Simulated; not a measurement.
**Σ5 (210) boundary in fcc Cu with Mn (substitutional): structure and resistance**

Aim: the relaxed structure and the specific resistance of the Σ5 (210) boundary in fcc Cu with Mn (substitutional).

Calculated with an electronic-structure code; plane-wave DFT, PBE, PAW files; relaxation of a bicrystal slab with its lowest layers held; PAW set soft_1, in the first sound run; inputs show where later runs differ.

## (1) The starting structure

The cell holds 23 atoms: 22 Cu and 1 Mn. Its edges and angles: a = 4.427 Å, b = 3.615 Å, c = 29.592 Å, α = 90.0°, β = 90.0°, γ = 65.9°. It derives from Cu. built on the (2 1 0) plane; 2 overlapping atoms removed and the grains opened by 0 Å. Vacuum lies along c.

## (2) Relaxing the bicrystal

The boundary is built by mirroring the lower grain in the boundary plane and removing any atoms that overlap; then the Mn is put in at the boundary. A thin bicrystal slab is relaxed first, with the lowest layers held and the upper grain free to shift and open.

input.yaml reads:

```yaml
crystal:
  lattice:
    - [4.4274037203, 0.0, 0.0]
    - [1.4758012401, 3.2999918941, 0.0]
    - [0.0, 0.0, 29.5915814808]
  atoms:
    - { symbol: Cu, position: [1.0e-10, 0.9999999999, 0.1689669747] }
    - { symbol: Cu, position: [0.6000000001, 0.6999999999, 0.1962831771] }
    - { symbol: Cu, position: [0.2000000001, 0.3999999999, 0.2235993796] }
    - { symbol: Cu, position: [0.8000000001, 0.0999999999, 0.250915582] }
    - { symbol: Cu, position: [0.4000000001, 0.7999999999, 0.2782317844] }
    - { symbol: Cu, position: [1.0e-10, 0.5, 0.3055479868] }
    - { symbol: Cu, position: [0.6000000001, 0.2, 0.3328641892] }
    - { symbol: Cu, position: [0.2, 0.9, 0.3601803916] }
    - { symbol: Cu, position: [0.8, 0.6, 0.3874965941] }
    - { symbol: Cu, position: [0.4, 0.3, 0.4148127965] }
    - { symbol: Mn, position: [0.0, 0.0, 0.4421289989] }
    - { symbol: Cu, position: [0.8, 0.6, 0.4967614037] }
    - { symbol: Cu, position: [0.2, 0.9, 0.5240776062] }
    - { symbol: Cu, position: [0.6000000001, 0.2, 0.5513938086] }
    - { symbol: Cu, position: [1.0e-10, 0.5, 0.578710011] }
    - { symbol: Cu, position: [0.4000000001, 0.7999999999, 0.6060262134] }
    - { symbol: Cu, position: [0.8000000001, 0.0999999999, 0.6333424158] }
    - { symbol: Cu, position: [0.2000000001, 0.3999999999, 0.6606586182] }
    - { symbol: Cu, position: [0.6000000001, 0.6999999999, 0.6879748207] }
    - { symbol: Cu, position: [1.0e-10, 0.9999999999, 0.7152910231] }
    - { symbol: Cu, position: [0.4000000002, 0.2999999999, 0.7426072255] }
    - { symbol: Cu, position: [0.8000000002, 0.5999999999, 0.7699234279] }
    - { symbol: Cu, position: [0.2000000002, 0.8999999999, 0.7972396303] }
kpoints:
  mp_grid: { grid: [7, 7, 1] }
hamiltonian:
  xc: pbe
  pseudopotentials: { kind: paw, paw: { folder: soft_1 } }
scf:
  occupations: { method: fermi_dirac, width: 0.1 }
relax:
  f_tol: 0.03
  max_steps: 80
  constraints: [{ sites: [0, 1, 2, 3] }]
```

On the command line:

```bash
$ dft run input.yaml --threads 4 --pin off --max-ram 15360MiB --backend cpu --events-out ev --progress --plain --runs-dir out
```

Numbers of over 12 decimals in the logs are rounded to 6 here.

What it wrote:

```text
Engine: dft, x86_64-unknown-linux-gnu
Pseudopotentials: kind: paw
Pseudopotential: Cu, paw, valence charge 19, recommended cutoff 420 eV (normal), soft_1/Cu.paw
Pseudopotential: Mn, paw, valence charge 15, recommended cutoff 420 eV (normal), soft_1/Mn.paw
Functional definition: PBE
  parameter kappa = 0.804
  parameter beta = 0.066725
  exchange = pbe_x(kappa = kappa, mu = beta*pi^2/3)
  correlation = pbe_c(beta = beta)
Crystal: 23 atoms, lattice volume = 432.345 Å³
Basis set: ecut = 420 eV, 8449 PW (Γ), exchange–correlation on 60×50×400 points (8 copies of the dense FFT grid, shifted against one another)
Bands: 260, of which v1, the nominal top of the filled ones, is band 217 counted from 1 (216 counted from 0)
Symmetry: 2 space group operations
Space group: Cm (ITA 8), of the structure as read, at distance tolerance 7.6e-5 Å
k-points: 16 of 49 (time reversal used)
Non-local potential: Cu, projectors of the file, l = 0: 3, l = 1: 2, l = 2: 3, l = 3: 1
Non-local potential: Mn, projectors of the file, l = 0: 3, l = 1: 2, l = 2: 3, l = 3: 1
PAW form: soft (Blöchl's): semilocal exchange-correlation on the pseudo side does not see the compensation charge
PAW one-centre angular grid: Cu, 590 points (default); XC on 64 Gauss nodes
PAW one-centre angular grid: Mn, 590 points (default); XC on 64 Gauss nodes
Initial density: superposition of atomic densities (neutral atoms: chi_scale 0, normalization atom)
Initial wavefunctions: pseudopotential atomic-orbital guess
Functional: x = pbe(κ = 0.804, μ = 0.219515), c = pbe(β = 0.066725)
SCF iter   1: F=—  HF=-149676.961928 eV  |F-HF|=—  |Δ(HF+E_count)|=         —  Δρ=2.81e-1  dr2=5.05e2  ethr=3.10e-3  ⟨swp⟩=5.9  Hψ=15244  notcnv=0  defer=103
preconditioner: auto → LDOS  [metal: Δε(μ)=0.022 eV  Ē_g=7.660 eV  σ=0.100 eV  W_gap=0.05  n_scr=142 (ndim 8)  ℏωp=28.2 eV  f_vac=0.322  D(μ)=16.17/eV (n_scr^D=130)  β→1.0]
SCF iter   2: F=—  HF=-149823.683260 eV  |F-HF|=—  |Δ(HF+E_count)|=    1.47e2  Δρ=4.70e-1  dr2=1.22e3  ethr=3.10e-3  ⟨swp⟩=4.0  Hψ=12748  notcnv=0  defer=426  recentre
SCF iter   3: F=—  HF=-149655.575635 eV  |F-HF|=—  |Δ(HF+E_count)|=    1.68e2  Δρ=1.63e-1  dr2=2.85e2  ethr=3.10e-3  ⟨swp⟩=4.0  Hψ=10880  notcnv=0  defer=442
SCF iter   4: F=—  HF=-149648.451261 eV  |F-HF|=—  |Δ(HF+E_count)|=    7.12e0  Δρ=1.02e-1  dr2=1.05e2  ethr=3.10e-3  ⟨swp⟩=2.8  Hψ=7826  notcnv=0  defer=401
SCF iter   5: F=—  HF=-149647.400045 eV  |F-HF|=—  |Δ(HF+E_count)|=    1.05e0  Δρ=6.67e-2  dr2=5.51e1  ethr=3.10e-3  ⟨swp⟩=2.1  Hψ=7110  notcnv=0  defer=411
SCF iter   6: F=—  HF=-149646.873302 eV  |F-HF|=—  |Δ(HF+E_count)|=   5.27e-1  Δρ=3.26e-2  dr2=1.24e1  ethr=3.10e-3  ⟨swp⟩=1.1  Hψ=4605  notcnv=0  defer=411
SCF iter   7: F=—  HF=-149646.751802 eV  |F-HF|=—  |Δ(HF+E_count)|=   1.21e-1  Δρ=9.14e-3  dr2=7.40e-1  ethr=2.87e-3  ⟨swp⟩=2.0  Hψ=4016  notcnv=0  defer=411
SCF iter   8: F=—  HF=-149646.762469 eV  |F-HF|=—  |Δ(HF+E_count)|=   1.07e-2  Δρ=1.08e-2  dr2=1.18e0  ethr=1.71e-4  ⟨swp⟩=2.0  Hψ=4796  notcnv=0  defer=421
SCF iter   9: F=—  HF=-149646.750345 eV  |F-HF|=—  |Δ(HF+E_count)|=   1.21e-2  Δρ=3.93e-3  dr2=1.97e-1  ethr=1.71e-4  ⟨swp⟩=1.6  Hψ=3847  notcnv=0  defer=421
SCF iter  10: F=—  HF=-149646.749257 eV  |F-HF|=—  |Δ(HF+E_count)|=   1.09e-3  Δρ=1.95e-3  dr2=4.15e-2  ethr=4.55e-5  ⟨swp⟩=1.6  Hψ=3823  notcnv=0  defer=421
SCF iter  11: F=—  HF=-149646.748744 eV  |F-HF|=—  |Δ(HF+E_count)|=   5.13e-4  Δρ=9.90e-4  dr2=9.74e-3  ethr=9.59e-6  ⟨swp⟩=2.0  Hψ=5125  notcnv=0  defer=421
SCF iter  12: F=—  HF=-149646.748321 eV  |F-HF|=—  |Δ(HF+E_count)|=   4.23e-4  Δρ=2.50e-4  dr2=4.41e-4  ethr=2.25e-6  ⟨swp⟩=1.4  Hψ=4607  notcnv=0  defer=421
SCF iter  13: F=—  HF=-149646.748358 eV  |F-HF|=—  |Δ(HF+E_count)|=   3.69e-5  Δρ=8.16e-5  dr2=4.36e-5  ethr=1.02e-7  ⟨swp⟩=2.0  Hψ=5101  notcnv=0  defer=421
SCF iter  14: F=-149646.748352 eV  HF=-149646.748366 eV  |F-HF|=1.36e-5  |Δ(HF+E_count)|=   7.80e-6  Δρ=5.41e-5  dr2=1.79e-5  ethr=5.20e-9  ⟨swp⟩=3.9  Hψ=12052  notcnv=0
SCF 1 converged in 14 iterations: F = -149646.748352 eV  dr2 = 1.79e-5
  greatest PAW one-centre occupation: 1.000 electrons in one spin orbital (limit 2), on the Mn atom at site 10 (counted from 0), in its partial waves of l = 0
relax step   1: F+E_penalty+E_count = -149646.74835222 eV  Δ(F+E_penalty+E_count) = +0.000e0 eV  max|allowed force component| = 6.042e-1 eV/Å  Δτ_max = 0.0000 Å  (14 SCF iters, dr2 threshold 2.25e-5 eV, accepted)
Initial density: handed on by an earlier stage of this run
Initial wavefunctions: those handed on with the density
iter 1 solved again at ethr=1.87e-3 eV; its pass at ethr=3.10e-3 eV (dr2=8.12e0 eV) is discarded
SCF iter   1: F=—  HF=-149647.482660 eV  |F-HF|=—  |Δ(HF+E_count)|=         —  Δρ=3.20e-2  dr2=7.99e0  ethr=1.87e-3  ⟨swp⟩=1.0  Hψ=15406  notcnv=0  defer=224
preconditioner: auto → LDOS  [metal: Δε(μ)=0.017 eV  Ē_g=8.376 eV  σ=0.100 eV  W_gap=0.04  n_scr=142 (ndim 8)  ℏωp=28.2 eV  f_vac=0.324  D(μ)=14.75/eV (n_scr^D=120)  β→1.0]
SCF iter   2: F=—  HF=-149647.560066 eV  |F-HF|=—  |Δ(HF+E_count)|=   7.74e-2  Δρ=3.19e-2  dr2=3.28e0  ethr=1.85e-3  ⟨swp⟩=2.2  Hψ=6163  notcnv=0  defer=225
SCF iter   3: F=—  HF=-149647.081314 eV  |F-HF|=—  |Δ(HF+E_count)|=   4.79e-1  Δρ=1.59e-2  dr2=2.10e0  ethr=7.58e-4  ⟨swp⟩=2.1  Hψ=7163  notcnv=0  defer=423
SCF iter   4: F=—  HF=-149646.992679 eV  |F-HF|=—  |Δ(HF+E_count)|=   8.86e-2  Δρ=5.42e-3  dr2=1.13e-1  ethr=4.85e-4  ⟨swp⟩=1.8  Hψ=4773  notcnv=0  defer=423
SCF iter   5: F=—  HF=-149646.983749 eV  |F-HF|=—  |Δ(HF+E_count)|=   8.93e-3  Δρ=3.24e-3  dr2=2.83e-2  ethr=2.60e-5  ⟨swp⟩=2.2  Hψ=6937  notcnv=0  defer=423
SCF iter   6: F=—  HF=-149646.979671 eV  |F-HF|=—  |Δ(HF+E_count)|=   4.08e-3  Δρ=8.94e-4  dr2=4.19e-3  ethr=6.53e-6  ⟨swp⟩=2.0  Hψ=6878  notcnv=0  defer=423
SCF iter   7: F=—  HF=-149646.979982 eV  |F-HF|=—  |Δ(HF+E_count)|=   3.11e-4  Δρ=7.45e-4  dr2=2.94e-3  ethr=9.68e-7  ⟨swp⟩=2.0  Hψ=5809  notcnv=0  defer=421
SCF iter   8: F=—  HF=-149646.979958 eV  |F-HF|=—  |Δ(HF+E_count)|=   2.43e-5  Δρ=3.61e-4  dr2=1.10e-3  ethr=6.78e-7  ⟨swp⟩=1.8  Hψ=4450  notcnv=0  defer=421
SCF iter   9: F=—  HF=-149646.979950 eV  |F-HF|=—  |Δ(HF+E_count)|=   8.26e-6  Δρ=1.28e-4  dr2=7.58e-5  ethr=2.54e-7  ⟨swp⟩=1.6  Hψ=4006  notcnv=0  defer=421
SCF iter  10: F=—  HF=-149646.979984 eV  |F-HF|=—  |Δ(HF+E_count)|=   3.46e-5  Δρ=8.75e-5  dr2=2.80e-5  ethr=5.27e-9  ⟨swp⟩=4.0  Hψ=13142  notcnv=0
SCF iter  11: F=-149646.979980 eV  HF=-149646.979987 eV  |F-HF|=6.57e-6  |Δ(HF+E_count)|=   2.52e-6  Δρ=3.79e-5  dr2=9.24e-6  ethr=5.27e-9  ⟨swp⟩=3.6  Hψ=11218  notcnv=0
SCF 2 converged in 11 iterations: F = -149646.979980 eV  dr2 = 9.24e-6
[...]
relax step  11: F+E_penalty+E_count = -149647.44134539 eV  Δ(F+E_penalty+E_count) = -6.333e-3 eV  max|allowed force component| = 6.136e-2 eV/Å  Δτ_max = 0.1940 Å  (14 SCF iters, accepted)
relax step  12: F+E_penalty+E_count = -149647.45375049 eV  Δ(F+E_penalty+E_count) = -1.241e-2 eV  max|allowed force component| = 1.053e-1 eV/Å  Δτ_max = 0.1909 Å  (13 SCF iters, accepted)
relax step  13: F+E_penalty+E_count = -149647.47940680 eV  Δ(F+E_penalty+E_count) = -2.566e-2 eV  max|allowed force component| = 1.594e-1 eV/Å  Δτ_max = 0.1913 Å  (10 SCF iters, dr2 threshold 1.11e-5 eV, accepted)
relax step  14: F+E_penalty+E_count = -149647.51021089 eV  Δ(F+E_penalty+E_count) = -3.080e-2 eV  max|allowed force component| = 2.594e-1 eV/Å  Δτ_max = 0.1927 Å  (9 SCF iters, dr2 threshold 2.54e-5 eV, accepted)
relax step  15: F+E_penalty+E_count = -149647.55293310 eV  Δ(F+E_penalty+E_count) = -4.272e-2 eV  max|allowed force component| = 2.195e-1 eV/Å  Δτ_max = 0.1970 Å  (9 SCF iters, dr2 threshold 6.73e-5 eV, accepted)
relax step  16: F+E_penalty+E_count = -149647.58171536 eV  Δ(F+E_penalty+E_count) = -2.878e-2 eV  max|allowed force component| = 2.230e-1 eV/Å  Δτ_max = 0.1911 Å  (10 SCF iters, dr2 threshold 3.45e-5 eV, accepted)
relax step  17: F+E_penalty+E_count = -149647.63251180 eV  Δ(F+E_penalty+E_count) = -5.080e-2 eV  max|allowed force component| = 9.343e-2 eV/Å  Δτ_max = 0.1764 Å  (9 SCF iters, dr2 threshold 3.56e-5 eV, accepted)
relax step  18: F+E_penalty+E_count = -149647.64336520 eV  Δ(F+E_penalty+E_count) = -1.085e-2 eV  max|allowed force component| = 7.750e-2 eV/Å  Δτ_max = 0.1825 Å  (11 SCF iters, dr2 threshold 1.53e-6 eV, accepted)
relax step  19: F+E_penalty+E_count = -149647.65055277 eV  Δ(F+E_penalty+E_count) = -7.188e-3 eV  max|allowed force component| = 6.440e-2 eV/Å  Δτ_max = 0.1054 Å  (11 SCF iters, dr2 threshold 1.05e-6 eV, accepted)
relax step  20: F+E_penalty+E_count = -149647.65464439 eV  Δ(F+E_penalty+E_count) = -4.092e-3 eV  max|allowed force component| = 4.088e-2 eV/Å  Δτ_max = 0.1053 Å  (10 SCF iters, dr2 threshold 2.85e-6 eV, accepted)
relax step  21: F+E_penalty+E_count = -149647.65692608 eV  Δ(F+E_penalty+E_count) = -2.282e-3 eV  max|allowed force component| = 6.927e-2 eV/Å  Δτ_max = 0.1487 Å  (13 SCF iters, accepted)
relax step  22: F+E_penalty+E_count = -149647.65836392 eV  Δ(F+E_penalty+E_count) = -1.438e-3 eV  max|allowed force component| = 7.154e-2 eV/Å  Δτ_max = 0.0580 Å  (9 SCF iters, dr2 threshold 1.93e-6 eV, accepted)
relax step  23: F+E_penalty+E_count = -149647.65903720 eV  Δ(F+E_penalty+E_count) = -6.733e-4 eV  max|allowed force component| = 1.785e-2 eV/Å  Δτ_max = 0.0207 Å  (6 SCF iters, dr2 threshold 5.12e-6 eV, accepted)
iter 1 solved again at ethr=6.07e-10 eV; its pass at ethr=3.10e-3 eV (dr2=2.63e-6 eV) is discarded
SCF iter   1: F=—  HF=-149647.659031 eV  |F-HF|=—  |Δ(HF+E_count)|=         —  Δρ=2.00e-5  dr2=2.62e-6  ethr=6.07e-10  ⟨swp⟩=1.1  Hψ=9700  notcnv=0  defer=428
preconditioner: auto → LDOS  [metal: Δε(μ)=0.028 eV  Ē_g=8.473 eV  σ=0.100 eV  W_gap=0.07  n_scr=142 (ndim 8)  ℏωp=28.2 eV  f_vac=0.333  D(μ)=14.51/eV (n_scr^D=120)  β→1.0]
SCF iter   2: F=—  HF=-149647.659040 eV  |F-HF|=—  |Δ(HF+E_count)|=   9.21e-6  Δρ=3.90e-5  dr2=4.06e-6  ethr=6.06e-10  ⟨swp⟩=2.4  Hψ=7259  notcnv=0  defer=428
SCF iter   3: F=—  HF=-149647.659040 eV  |F-HF|=—  |Δ(HF+E_count)|=   5.49e-7  Δρ=2.37e-5  dr2=1.64e-6  ethr=6.06e-10  ⟨swp⟩=2.0  Hψ=7149  notcnv=0  defer=428
SCF iter   4: F=—  HF=-149647.659040 eV  |F-HF|=—  |Δ(HF+E_count)|=   2.29e-7  Δρ=8.28e-6  dr2=2.66e-7  ethr=3.78e-10  ⟨swp⟩=2.0  Hψ=5402  notcnv=0  defer=428
SCF iter   5: F=-149647.659039 eV  HF=-149647.659040 eV  |F-HF|=5.81e-8  |Δ(HF+E_count)|=   2.85e-8  Δρ=3.62e-6  dr2=5.93e-8  ethr=2.31e-11  ⟨swp⟩=3.0  Hψ=15351  notcnv=0
SCF 24 converged in 5 iterations: F = -149647.659039 eV  dr2 = 5.93e-8
relax step  24: F+E_penalty+E_count = -149647.65903948 eV  Δ(F+E_penalty+E_count) = -2.275e-6 eV  max|allowed force component| = 1.773e-2 eV/Å  Δτ_max = 0.0000 Å  (5 SCF iters, accepted)
SCF converged after 5 iterations
Free energy (F): -149647.659039 eV
Harris-Foulkes:  -149647.659040 eV  (|F-HF|=5.81e-8)
Internal energy: -149647.196112 eV  (E = F + TS)
E sigma→0 (E₀):  -149647.427576 eV
Entropy (-TS):   -0.462928 eV (-20.127 meV/atom)
Fermi energy:    8.726475 eV
--- Per-component energies (eV) ---
  E_band       = -11536.501719
  E_kinetic    = 6068.995935
  E_local      = -797462.954113  (includes V_loc(G=0)·N_el)
  E_nonlocal   = 20056.323209
  E_hartree    = 389290.009742
  E_xc         = -1617.016293
  E_vxc        = -2085.756381  (∫ρ·V_xc dr)
  E_paw        = -41273.975283  (= ΣΔE_a)
  E_vpaw       = -16693.145593  (= ΣTr[D̂ρ^β])
  E_aug_tail   = 0.021985  (compensation charges beyond the density's cutoff)
  E_ewald      = 275291.398707
  E_smearing   = -0.462928  (= −TS)
  E_closure    = 0.000000  (closes the sum)
  Σ components = -149647.659039   (vs F -149647.659039, Δ=0.00e0)
--- Forces (eV/Å), atoms counted from 1 ---
  atom   1  Cu    -0.02095159     0.00936984     0.53936007
  atom   2  Cu     0.02930110    -0.01310385    -0.08327666
  atom   3  Cu    -0.00711339     0.00318120    -0.36264041
  atom   4  Cu    -0.00208811     0.00093383    -0.08840809
  atom   5  Cu     0.00045204    -0.00020216    -0.00183434
  atom   6  Cu    -0.00055359     0.00024757    -0.00296288
  atom   7  Cu     0.00024620    -0.00011010     0.00076589
  atom   8  Cu     0.00376577    -0.00168410    -0.00219301
  atom   9  Cu     0.00126864    -0.00056735    -0.00456375
  atom  10  Cu    -0.00023099     0.00010330    -0.00002527
  atom  11  Mn    -0.01229649     0.00549916    -0.00712687
  atom  12  Cu     0.01202548    -0.00537796     0.00378310
  atom  13  Cu     0.01074683    -0.00480613    -0.00544062
  atom  14  Cu    -0.00551897     0.00246816     0.00413003
  atom  15  Cu    -0.01411626     0.00631298     0.00251589
  atom  16  Cu     0.00401568    -0.00179587     0.01772555
  atom  17  Cu     0.00459611    -0.00205544    -0.00007575
  atom  18  Cu    -0.00227289     0.00101647     0.00356288
  atom  19  Cu     0.00269286    -0.00120428    -0.00551554
  atom  20  Cu    -0.00071187     0.00031836    -0.01050042
  atom  21  Cu     0.00111334    -0.00049790    -0.00205116
  atom  22  Cu    -0.00468964     0.00209727    -0.00022337
  atom  23  Cu     0.00039433    -0.00017635     0.00497584
  max |Σ_I F_I| component: 7.46e-5 eV/Å
--- Relaxed structure (24 steps of the walk, 24 accepted, 0 SCFs on fresh bases) ---
  F+E_penalty+E_count = -149647.65903948 eV   max|allowed force component| = 1.773e-2 eV/Å
  atoms:
    - { symbol: Cu, position: [9.999989725173464e-11, 1.000000, 0.1689669747] }
    - { symbol: Cu, position: [0.6000000001, 0.700000, 0.1962831771] }
    - { symbol: Cu, position: [0.2000000001, 0.400000, 0.223599] }
    - { symbol: Cu, position: [0.800000, 0.100000, 0.250916] }
    - { symbol: Cu, position: [0.402710, 0.798645, 0.278910] }
    - { symbol: Cu, position: [0.00381972, 0.498090, 0.306296] }
    - { symbol: Cu, position: [0.605874, 0.197063, 0.333683] }
    - { symbol: Cu, position: [0.205670, 0.897165, 0.361491] }
    - { symbol: Cu, position: [0.808803, 0.595598, 0.389283] }
    - { symbol: Cu, position: [0.408301, 0.295850, 0.417059] }
    - { symbol: Mn, position: [0.011914, -0.00595677, 0.443254] }
    - { symbol: Cu, position: [0.603605, 0.698198, 0.471114] }
    - { symbol: Cu, position: [-0.186328, 1.093164, 0.521035] }
    - { symbol: Cu, position: [0.209278, 0.395361, 0.500897] }
    - { symbol: Cu, position: [-0.568808, 0.784404, 0.560057] }
    - { symbol: Cu, position: [-0.178129, 1.089064, 0.599070] }
    - { symbol: Cu, position: [0.222471, 0.388764, 0.618285] }
    - { symbol: Cu, position: [-0.385546, 0.692773, 0.648488] }
    - { symbol: Cu, position: [0.020132, 0.989934, 0.677120] }
    - { symbol: Cu, position: [-0.585151, 1.292576, 0.703106] }
    - { symbol: Cu, position: [-0.177956, 0.588978, 0.732667] }
    - { symbol: Cu, position: [0.219408, 0.890296, 0.759075] }
    - { symbol: Cu, position: [-0.385051, 1.192526, 0.781660] }
```

Run time: 13 min. Hardware: 4 threads of Intel Xeon 6975P-C (Granite Rapids), shared host; peak memory 3.1 GiB.

This run has no spin polarisation, although Mn can carry a moment.

The steps of the relaxation (22 of 24):

```csv
step,energy less that of the first step (eV),largest force component (eV/Å)
1,0.0000,0.6042
2,-0.2316,0.4764
3,-0.4222,0.2435
4,-0.5320,0.2248
5,-0.5810,0.2144
6,-0.6229,0.0481
8,-0.6659,0.0579
9,-0.6769,0.1602
10,-0.6867,0.0509
11,-0.6930,0.0614
12,-0.7054,0.1053
13,-0.7311,0.1594
14,-0.7619,0.2594
15,-0.8046,0.2195
16,-0.8334,0.2230
17,-0.8842,0.0934
19,-0.9022,0.0644
20,-0.9063,0.0409
21,-0.9086,0.0693
22,-0.9100,0.0715
23,-0.9107,0.0179
24,-0.9107,0.0177
```

The run keeps the 2 symmetry operations that it works with, so distortions that break them were not tested.

The atoms that moved most (Å):

```csv
atom,dx,dy,dz,length
Cu23,-2.159,0.965,-0.461,2.409
Cu18,-2.160,0.966,-0.360,2.394
Cu20,-2.159,0.965,-0.361,2.392
Cu17,-2.131,0.953,-0.446,2.376
Cu22,-2.142,0.958,-0.321,2.368
Cu19,-2.139,0.957,-0.321,2.366
Cu15,-2.099,0.939,-0.552,2.364
Cu21,-2.132,0.954,-0.294,2.354
```

This step gave:

```yaml
free_energy: -149647.6590 eV
energy_at_zero_smearing: -149647.4276 eV
fermi_energy: 8.726 eV
```

The largest force component on a free atom ends at 0.018 eV/Å, under the tolerance of 0.03, after 24 steps.

[end of part 1 of 2]

[Logs are printed without paths, hosts, clocks, repeated set-up lines and the standing remarks that a program may print on its own settings, such as how far it seeks lower states.]

[Hosts, paths, dates, database ids (printed as entryN), source tags and the programs' standing remarks are cut or masked in the printed files.]
